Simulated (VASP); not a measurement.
The system is AlP.

```
Al P
1.0
     0.00000    2.82125    2.82125
     2.82125    0.00000    2.82125
     2.82125    2.82125    0.00000
Al P
1 1
Direct
  0.50000 0.50000 0.50000
  0.00000 0.00000 0.00000
```

The cell was built by a generator and needn't be a form met in nature.

- Program: VASP 6.6.1
- Task: relaxation of cell and atoms
- Functional: PBE
- Potentials or basis: VASP PAW PBE potentials, release 64 (Al, P)
- Cutoff: 600 eV
- k mesh: 8 × 8 × 8
- Occupations: gaussian, width 0.05 eV
- Spin: no spin polarisation

At the start: pressure -16.2 GPa; volume 22.46 Å³/atom.

**Question.** How do energy, volume and symmetry change on relaxing?

**Answer.** Over 3 steps the energy falls by 420.2 meV/atom and the volume is 16.27 Å³/atom (-27.5 %); space group Fm-3m (No. 225, to 0.05 Å).

Step by step:
| step | energy change (eV) | largest force (eV/Å) | pressure (GPa) | volume (Å³) |
| --- | --- | --- | --- | --- |
| 1 | 0.0000 | 0.0000 | -16.23 | 44.91 |
| 2 | -0.8324 | 0.0000 | 2.98 | 31.69 |
| 3 | -0.8404 | 0.0000 | 0.10 | 32.54 |

Final structure:
```yaml
crystal:
  lattice:
    - [0.00000, 2.53401, 2.53401]
    - [2.53401, 0.00000, 2.53401]
    - [2.53401, 2.53401, 0.00000]
  atoms:
    - { symbol: Al, position: [0.50000, 0.50000, 0.50000] }
    - { symbol: P, position: [0.00000, 0.00000, 0.00000] }
```

Caveat: the volume moved by over 15 % at a fixed basis, so the end points are rough.

Time and hardware: the PBE cell relaxation behind this (2 atoms in its input) took 25 s (wall time) on one MPI rank of AMD EPYC 7R13 (Zen 3). Command: `mpirun -np 1 vasp_std > vasp.out`. The host was shared with other jobs, which can slow a run.
